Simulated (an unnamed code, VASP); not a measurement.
# Two plane-wave programs on Li2O

Contents of INCAR:

```
SYSTEM = Li2O
PREC = Accurate
ENCUT = 520
EDIFF = 1E-6
ISMEAR = 0
SIGMA = 0.02
LREAL = .FALSE.
LASPH = .TRUE.
NELM = 100
ALGO = Normal
ISIF = 2
LWAVE = .FALSE.
LCHARG = .FALSE.
GGA = PE
NBANDS = 21
```

The input KPOINTS:

```
regular mesh
0
G
  10 10 10
  0 0 0
```

File POSCAR:

```
Li2O
1.0
    0.0000000000      3.0136334104      3.0136334104
    3.0136334104      0.0000000000      3.0136334104
    3.0136334104      3.0136334104      0.0000000000
Li O
4 2
Direct
    0.1250000000      0.6250000000      0.1250000000
    0.1250000000      0.1250000000      0.6250000000
    0.6250000000      0.1250000000      0.1250000000
    0.1250000000      0.1250000000      0.1250000000
    0.7500000000      0.7500000000      0.7500000000
    0.5000000000      0.5000000000      0.5000000000
```

Input for the unnamed code:

```yaml
crystal:
  lattice:
    - [0.0, 3.0136334104, 3.0136334104]
    - [3.0136334104, 0.0, 3.0136334104]
    - [3.0136334104, 3.0136334104, 0.0]
  atoms:
    - { symbol: Li, position: [0.125, 0.625, 0.125] }
    - { symbol: Li, position: [0.125, 0.125, 0.625] }
    - { symbol: Li, position: [0.625, 0.125, 0.125] }
    - { symbol: Li, position: [0.125, 0.125, 0.125] }
    - { symbol: O, position: [0.75, 0.75, 0.75] }
    - { symbol: O, position: [0.5, 0.5, 0.5] }
basis:
  ecutwfc: 420
kpoints:
  mp_grid: { grid: [10, 10, 10] }
  band_path:
    path:
      - [[0.0, 0.0, 0.0], [0.5, 0.0, 0.5], [0.625, 0.25, 0.625]]
      - [[0.375, 0.375, 0.75], [0.0, 0.0, 0.0], [0.5, 0.5, 0.5], [0.5, 0.25, 0.75], [0.5, 0.0, 0.5]]
    npoints: 14
hamiltonian:
  xc: pbe
scf:
  occupations: { method: gaussian, width: 0.02 }
  n_extra_bands: 15
output:
  forces: true
  stress: true
  eigenvalues: true
  populations: true
  dos: { projected: true, de: 0.02, nscf_kmesh: { grid: [15, 15, 15] } }
  bader: true
```

The cell was built by a generator and needn't be a form met in nature.

Alike in both runs: task single point; functional PBE; k mesh 10 × 10 × 10; occupations gaussian, width 0.02 eV; no spin polarisation.

```csv
,VASP,unnamed code
version,VASP 6.6.1,unnamed code
potentials or method,"VASP PAW PBE potentials, release 64 (Li_sv, O)","scalar-relativistic, plane waves, PAW"
plane-wave cutoff (eV),520,420
valence electrons in the cell,24,24
```

|  | VASP | unnamed code | unnamed code less VASP |
| --- | --- | --- | --- |
| gap on the k mesh at the Fermi level (eV) | 0.43 | 0.44 | +0.010 |
| least direct gap on the mesh (eV) | 1.22 | 1.22 | -0.003 |

Run times:

- unnamed code: 95 s of wall time on 1 thread of an Arm Neoverse N1, started by `dft run input.yaml --threads 1 --pin off --max-ram 2048MiB --backend cpu --events-out ev --progress --plain --runs-dir out`.

Each run was timed once on a host shared with other jobs, which can slow it. A time includes anything else that the run computed. The unnamed code was a development build. These times show the scale of the cost.
